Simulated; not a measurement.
Structures of RbHg₂: which is lowest?

Plane-wave DFT with scalar-relativistic PAW potentials, cutoff 420 eV, Γ-centred meshes chosen by cell and gap, Gaussian smearing with energies taken to zero width. Every cell was relaxed (cell and atoms) in a run of its own, within the symmetry of its start. Functional: PBE.

Relaxed structures (starts from databases or built by putting these elements on another compound's sites):
A. Fd-3m, 6 atoms in the computed cell, a = 9.464 Å; sites (symmetry × multiplicity) Rb -43m × 8, Hg .-3m × 16; start: built
B. P6/mmm, 3 atoms in the computed cell, a = 5.438 Å, c = 4.620 Å; sites (symmetry × multiplicity) Rb 6/mmm × 1, Hg -6m2 × 2; start: built
C. Fm-3m, 3 atoms in the computed cell, a = 8.396 Å; sites (symmetry × multiplicity) Rb m-3m × 4, Hg -43m × 8; start: built

**Question.** Rank them by energy. Could pressure change the order?

**Answer.**
| structure | group | E − E(lowest) (meV/atom) | V (Å³/atom) | gap on mesh (eV) |
| --- | --- | --- | --- | --- |
| B | P6/mmm | 0.0 | 39.44 | 0.00 |
| A | Fd-3m | 43 | 35.32 | 0.00 |
| C | Fm-3m | 165 | 49.31 | 0.00 |

B is lowest, 43 meV/atom under A. A is denser by 4.12 Å³/atom, so pressure favours it: ΔE/ΔV, with ΔE in eV and 1 eV/Å³ = 160.2 GPa, gives about 1.7 GPa for equal enthalpy if both cells were rigid, a rough figure since the two compress differently. Other structures may lie lower than all of these, and vibrations aren't counted.

Spin-orbit coupling is left out, which matters for the bands of heavy elements.

Cost: 3 timed runs behind this (PBE cell relaxation; inputs of 3 to 6 atoms) needed 25 to 53 s of wall time each, on one thread of Intel Xeon 6975P-C (Granite Rapids). Launch command: `dft run input.yaml --threads 1 --pin off --max-ram 2560MiB --backend cpu --events-out ev --progress --plain --runs-dir out`. The hosts were shared, and the program was a development build.
